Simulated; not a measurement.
All numbers below come from DFT PBE, scalar-relativistic, plane waves, PAW. All cells share a 420 eV cutoff and Γ-centred k meshes spaced at most about 0.3 Å⁻¹ (2π included). No spin polarisation in the final relaxations.

Temperature and zero-point effects are left out. All come from trial cells, and lower structures may exist.

Question: Which of these relaxed structures of Sc5GaN6 is the lowest in energy?
A.

```
Sc Ga N
1.0
     3.17426    0.00000    0.00000
     0.00000    3.17426    0.00000
     0.00000    0.00000   13.39935
Sc Ga N
5 1 6
Direct
  0.00000 0.00000 0.83131
  0.50000 0.50000 0.00000
  0.00000 0.00000 0.16869
  0.50000 0.50000 0.33884
  0.50000 0.50000 0.66116
  0.00000 0.00000 0.50000
  0.00000 0.00000 0.00000
  0.50000 0.50000 0.16850
  0.00000 0.00000 0.33784
  0.50000 0.50000 0.50000
  0.00000 0.00000 0.66216
  0.50000 0.50000 0.83150
```

B.

```
Sc Ga N
1.0
     6.35954    0.00000    0.00000
    -3.17977    5.50752    0.00000
     0.00000    0.00000    4.51208
Sc Ga N
5 1 6
Direct
  0.66667 0.33333 0.43816
  0.33333 0.66667 0.43816
  0.67460 0.00000 0.93880
  0.32540 0.32540 0.93880
  0.00000 0.67460 0.93880
  0.00000 0.00000 0.44599
  0.00000 0.00000 0.93008
  0.66667 0.33333 0.93665
  0.33333 0.66667 0.93665
  0.67833 0.00000 0.43597
  0.32167 0.32167 0.43597
  0.00000 0.67833 0.43597
```

Answer: A. It has Sc and Ga ordered on rock salt sites, space group P4/mmm (No. 123); the next, B, with space group P31m (No. 157), lies 50 meV/atom higher. Counting N atoms around Ga and Sc (those within 1.25 times the shortest such distance or 1.15 times the sum of covalent radii), the lowest has Sc 6, Ga 6 and the next has Sc 5, Ga 5.

Cells relaxed within their symmetry can be saddle points. Some structure types and database cells were kept out of the candidates from the start, so a known form may be missing.

Run times: of two of the runs behind this (PBE cell relaxation; inputs of 12 atoms), the shorter took 2.3 min of wall time and the longer 7.1 min, on one thread of Intel Xeon at 2.5 GHz (Skylake/Cascade Lake). Launch command: `dft run input.yaml --threads 1 --pin off --max-ram 2560MiB --backend cpu --events-out ev --progress --plain --runs-dir out`. The hosts were shared, so the times are rough. The program was a development build.
